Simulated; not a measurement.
Level of theory: DFT PBE, scalar-relativistic, plane waves, PAW. Cutoff 420 eV, Γ-centred meshes of about 0.25 Å⁻¹ or finer for metals and 0.3 Å⁻¹ for insulators (2π included), Gaussian smearing. No spin polarisation.

Temperature and zero-point effects are left out.

Compare these two cells of SiSn5, each relaxed at this level.

A.

```
CELL_PARAMETERS angstrom
5.70941 0.00000 0.00000
-2.85470 4.94449 0.00000
0.00000 0.00000 5.49619
ATOMIC_POSITIONS crystal
Si 0.00000 0.00000 0.50000
Sn 0.66667 0.33333 0.50000
Sn 0.32242 0.00000 0.00000
Sn 0.67758 0.67758 0.00000
Sn 0.00000 0.32242 0.00000
Sn 0.33333 0.66667 0.50000
```

B.

```
CELL_PARAMETERS angstrom
3.36387 1.94213 4.12835
-3.36387 1.94213 4.12835
0.00000 -3.88427 4.12835
ATOMIC_POSITIONS crystal
Si 0.50000 0.50000 0.50000
Sn 0.50000 0.50000 0.00000
Sn 0.00000 0.50000 0.50000
Sn 0.50000 0.00000 0.50000
Sn 0.12450 0.12450 0.12450
Sn 0.87550 0.87550 0.87550
```

**Question.** Which form is favoured at zero pressure, and by what margin per atom?

**Answer.** A is lower, by 35 meV/atom. A has Si and Sn ordered on hcp sites, space group P-62m (No. 189), 25.9 Å³/atom and no gap on its mesh; B has space group R-3m (No. 166), 27.0 Å³/atom and no gap. Counting Sn atoms around Si (those within 1.25 times the shortest such distance or 1.15 times the sum of covalent radii; the shortest distance is added where it is long for a bond), A has Si 12 from 3.3 Å and B has Si 6. The denser one is the lower, and pressure would at first widen the difference. Even the lower one lies +0.23 eV/atom against the reference forms of the elements (uncorrected), so neither is stable at this level. Both come from trial cells of a structure search, whose lowest cell (P-3m1, 33.9 Å³/atom) lies 109 meV/atom below the lower of the two.

Cells relaxed within their symmetry can be saddle points. Some structure types and database cells were kept out of the candidates from the start, so a known form may be missing.

Timing: 3 of the runs behind this (PBE cell relaxation; inputs of 6 to 12 atoms) took 18 s to 2.1 min of wall time each, on one thread of AMD EPYC 9R45 (Zen 5). Launch command: `dft run input.yaml --threads 1 --pin off --max-ram 2560MiB --backend cpu --events-out ev --progress --plain --runs-dir out`. The hosts were shared, so the times are rough. The program was a development build.
